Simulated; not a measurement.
SiS₂ in the CdI2-type structure, relaxed with r2SCAN+rVV10, was run in a plane-wave code under altered settings. All numbers are computed, without spin polarisation but where a row says otherwise.

```
Si S
1.0
     3.28114    0.00000    0.00000
    -1.64057    2.84155    0.00000
     0.00000    0.00000    5.89254
Si S
1 2
Direct
  0.00000 0.00000 0.00000
  0.33333 0.66667 0.22289
  0.66667 0.33333 0.77711
```

The base run's other keys:
```yaml
kpoints:
  mp_grid: { grid: [6, 6, 2] }
hamiltonian:
  xc: hse06
scf:
  occupations: { method: fixed }
  n_extra_bands: 4
```

It takes 14 iterations with 1087 plane waves at 420 eV and 14 k points, and leaves a mean stress of -0.57 GPa. The gap over this mesh is 2.244 eV. It ran on 4 threads of Arm Neoverse N1, with other jobs on the host.

Outcomes, with energy and stress as changes against the base:

| setting | outcome | ΔF (meV/atom) | Δ mean stress (GPa) | gap on the mesh (eV) | iterations | wall time |
| --- | --- | --- | --- | --- | --- | --- |
| PBE hybrid, exx coeff 0.1, omega 0.3 1/Å | converged | – | +2.0 | 1.651 | 14 | 8.8 s |
| hamiltonian.xc: hiss | refused | – | – | – | – | 0.6 s |
| PBE hybrid, exx coeff 0.35, omega 0.5 1/Å | converged | – | 0.0 | 1.939 | 15 | 9.4 s |
| PBE hybrid, exx coeff 0.2, omega 0.5 1/Å | converged | – | +1.3 | 1.701 | 14 | 9.2 s |
| basis.ecutrho_ratio: 8 | converged | 0.0 | 0.0 | 2.244 | 14 | 9.8 s |

A dash marks a value that wasn't obtained or can't be compared. Stress is positive in compression. The base took 8.9 s. The base's mesh is coarse for a hybrid, so its own values aren't converged.

- PBE hybrid, exx coeff 0.1, omega 0.3 1/Å. That is 10 % exact exchange, screened with ω = 0.3 1/Å, against HSE06's 25 % screened at 0.208 1/Å. The mean stress moves by +2.0 GPa and the gap on the mesh by -0.593 eV (to 1.651). Totals of different functionals aren't comparable.
- hamiltonian.xc: hiss. The input is refused before any iteration. Error: inconsistent input (scf.exx.singularity, hamiltonian.xc): left to auto with a screened hybrid — auto would keep the own limit of the kernel of several ranges that all end (none), and with it the interaction's periodic images, which move energies and levels by what the mesh and the cell leave; type `singularity […]
- PBE hybrid, exx coeff 0.35, omega 0.5 1/Å. That is 35 % exact exchange, screened with ω = 0.5 1/Å, against HSE06's 25 % screened at 0.208 1/Å. The mean stress moves by 0.0 GPa and the gap on the mesh by -0.305 eV (to 1.939). Totals of different functionals aren't comparable.
- PBE hybrid, exx coeff 0.2, omega 0.5 1/Å. That is 20 % exact exchange, screened with ω = 0.5 1/Å, against HSE06's 25 % screened at 0.208 1/Å. The mean stress moves by +1.3 GPa and the gap on the mesh by -0.543 eV (to 1.701). Totals of different functionals aren't comparable.

Within 1 meV an atom, 0.1 GPa and 0.005 eV of the base stay: basis.ecutrho_ratio: 8.

The stress of a hybrid is loosely converged in these runs.

The meshes of the hybrids are coarse, so their gaps aren't converged to the digits shown.
